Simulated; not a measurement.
# Equation of state of lanthanum, bcc

These are results of DFT, revPBE, plane waves (420 eV) with PAW, scalar-relativistic, not measurements. (PAW data from PBE, frozen cores regenerated.)

The cell is scaled uniformly from the relaxed one, with fractional coordinates and shape fixed. Energies are extrapolated to zero smearing, pressures are those at the given smearing. Magnetic state: spin not included.

```
V (Å³/atom)  E − E₀ (meV/atom)  P (GPa)
     34.649               49.1     3.73
     36.224               20.1     2.30
     37.799                4.3     1.06
     39.374                0.0    -0.01
     40.949                5.8    -0.93
     42.524               20.1    -1.72
     44.099               41.8    -2.39
```

(1) Fit a third-order Birch-Murnaghan equation.

Results:

(1) V₀ = 39.22 Å³/atom, B₀ = 26 GPa, B₀′ = 2.6.

Time and hardware: 7 timed runs behind this (revPBE equation of state) needed 0.68 to 1.1 s of wall time each (median 0.84 s), on 2 threads (processor not recorded). The program was a development build.
